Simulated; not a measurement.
Start of a relaxation of Sc3BP2:

```
Sc B P
1.0
     2.58876    1.49462    4.06595
    -2.58876    1.49462    4.06595
     0.00000   -2.98925    4.06595
Sc B P
3 1 2
Direct
  0.50000 0.00000 0.00000
  0.00000 0.50000 0.00000
  0.00000 0.00000 0.50000
  0.00000 0.00000 0.00000
  0.37533 0.37533 0.37533
  0.62467 0.62467 0.62467
```

All numbers below come from an electronic-structure code, DFT PBE, scalar-relativistic, plane waves, PAW. Cutoff 420 eV, Gaussian smearing, Γ-centred meshes. Cell and atoms relax first on a coarse mesh and then on a converged one. In between, the cell is made exact in the group found at 0.06 Å. The steps can't lower the symmetry of their start. No spin polarisation.

A guess keeps its type if space group and coordination stay and the shape of the cell changes little (axis ratios within about 15 %, angles within 6°); the volume may change.

Question: Does this structure survive the relaxation?

Answer: It doesn't keep its type. The symmetry stays R-3m (No. 166). The volume per atom grows by 14.4 %, from 15.7 to 18.0 Å³. The shortest distance goes from 2.52 Å (Sc–B) to 2.19 Å (P–P). The ratio c/a of the conventional cell changes by a factor of 0.56. Counting neighbours within 15 % of an atom's shortest distance, the start has B 6, P 16, Sc 6 and the end B 6, P 1, Sc 4. In detail, at the end Sc is surrounded by 2 B at 2.38 Å and 2 P at 2.62 Å; B has 6 Sc at 2.38 Å; P has 1 P at 2.19 Å and 3 Sc at 2.62 Å.

```cif
data_structure
_symmetry_space_group_name_H-M 'R-3m:H'
_symmetry_Int_Tables_number 166
_cell_length_a 6.5510
_cell_length_b 6.5510
_cell_length_c 8.7150
_cell_angle_alpha 90.000
_cell_angle_beta 90.000
_cell_angle_gamma 120.000
_cell_volume 323.90
loop_
_atom_site_label
_atom_site_type_symbol
_atom_site_symmetry_multiplicity
_atom_site_Wyckoff_symbol
_atom_site_fract_x
_atom_site_fract_y
_atom_site_fract_z
_atom_site_occupancy
Sc1 Sc 9 d 0.33333 0.16667 0.16667 1
B1 B 3 a 0.00000 0.00000 0.00000 1
P1 P 6 c 0.33333 0.66667 0.04088 1
```

The last run used a 6×6×6 mesh for its 6-atom cell and Gaussian smearing of 0.01 eV. A structure relaxed within its symmetry needn't be a true minimum. Another cell of Sc3BP2 relaxed alike, in P1, lies 231 meV/atom lower, so this cell isn't the stable form at this level.

Wall time of the runs, where recorded: PBE single point (6 atoms), 5 s; PBE cell relaxation (3 runs, 6 to 12 atoms), 31 s to 15 min each. They ran on one thread of Intel Xeon at 2.7 GHz. Launch command: `dft run input.yaml --threads 1 --pin off --max-ram 2560MiB --backend cpu --events-out ev --progress --plain --runs-dir out`. The times give a sense of scale, and aren't a controlled comparison. The hosts were shared with other jobs. The program was a development build.
